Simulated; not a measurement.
Here is an unrelaxed guess for CsHgS.

```yaml
crystal:
  lattice:
    - [4.28901, 0.00000, 0.00000]
    - [0.00000, 4.28901, 0.00000]
    - [0.00000, 0.00000, 5.77245]
  atoms:
    - { symbol: Cs, position: [0.00000, 0.00000, 0.50000] }
    - { symbol: Hg, position: [0.50000, 0.50000, 0.50000] }
    - { symbol: S, position: [0.50000, 0.50000, 0.00000] }
```

All numbers below come from DFT PBE, scalar-relativistic, plane waves, PAW. Settings: cutoff 420 eV, Γ-centred mesh 4×4×4 on the computed 3-atom cell, Gaussian smearing of 0.10 eV; no spin polarisation.

Energies over the elements count from the elements' standard structures at the same level, with no fitted energy shifts. The references include crystalline Hg.

Task: How far from equilibrium is it?

Result: The pressure is 5.3 GPa (the mean over three directions, positive in compression), the largest force is 0.00 eV/Å (symmetry fixes the atoms), and the energy is +0.30 eV/atom against the elements. The shortest distance is 2.89 Å.

Task: How much does it gain on relaxing, and where does it end?

Result: Relaxing gains about 0.74 eV/atom (the start's value is from the coarse mesh, so the gain is rough) in 14 ionic steps and ends at −0.44 eV/atom on the finer mesh. The symmetry stays P4/mmm (No. 123). The volume per atom grows by 34.6 %, from 35.4 to 47.6 Å³. The shortest distance goes from 2.89 Å (Hg–S) to 2.53 Å (Hg–S). The ratio c/a of the conventional cell changes by a factor of 0.71. Conventional cell: a = 5.317 Å, c = 5.055 Å. Cs is surrounded by 4 Hg at 3.76 Å, 8 S at 4.53 Å and 6 Cs at 5.05–5.32 Å; Hg is surrounded by 2 S at 2.53 Å and 4 Cs at 3.76 Å; around S lie 2 Hg at 2.53 Å.

The last run used a 10×10×10 mesh for its 3-atom cell and Gaussian smearing of 0.10 eV. These runs have no spin–orbit coupling, which can matter for Hg. An odd number of electrons in the primitive cell allows no gap without spin; a larger cell or a magnetic state could open one. The reference form of S is held partly by dispersion forces, which this level lacks. The relaxation can't lower the symmetry of the start. A structure relaxed within its symmetry needn't be a true minimum.

Wall-clock times with 3 atoms in the input, where recorded: PBE single point, 4 s; PBE cell relaxation (2 runs), 39 to 68 s each. They ran on one thread of AMD EPYC 7R43 (Zen 3). Launch command: `dft run input.yaml --threads 1 --pin off --max-ram 2048MiB --backend cpu --events-out ev --progress --plain --runs-dir out`. This isn't a like-for-like benchmark. The hosts were shared, and the program was a development build.
